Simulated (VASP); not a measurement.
CsI:

```xyz
2
Lattice="0.0000 3.8932 3.8932 3.8932 0.0000 3.8932 3.8932 3.8932 0.0000" Properties=species:S:1:pos:R:3 pbc="T T T"
Cs    0.0000    0.0000    0.0000
I     3.8932    3.8932    3.8932
```

The cell was built by a generator and needn't be a form met in nature.

Base run:

| Item | Value |
| --- | --- |
| Program | VASP 6.6.1 |
| Functional | HSE06 |
| Potentials or basis | VASP PAW PBE potentials, release 64 (Cs_sv, I) |
| Cutoff | 520 eV |
| k mesh | 4 × 4 × 4 |
| Occupations | gaussian, width 0.01 eV |
| Spin | no spin polarisation |

Its results: band gap on the k mesh 4.87 eV, direct; pressure 0.1 GPa.

Problem. The run is repeated on the same cell with these changes: functional from HSE06 to PBE. What comes out?

Solution. Band gap on the k mesh 3.91 eV, direct; pressure 0.3 GPa.

HSE06 gives the wider gap, since exact exchange removes part of the self-interaction.

Caveats: spin-orbit coupling is left out, which moves the levels of the heavy elements; the PAW data sets were made with another functional, which shifts forces and pressure a little (some runs).

Wall-clock times with 2 atoms in the input: PBE single point, 20 s; HSE06 single point, 9.2 min. They ran on one MPI rank of Intel Xeon Platinum 8488C (Sapphire Rapids). Launch command: `mpirun -np 1 vasp_std > vasp.out`. The times give a sense of scale, and aren't a controlled comparison. The hosts were shared with other jobs.
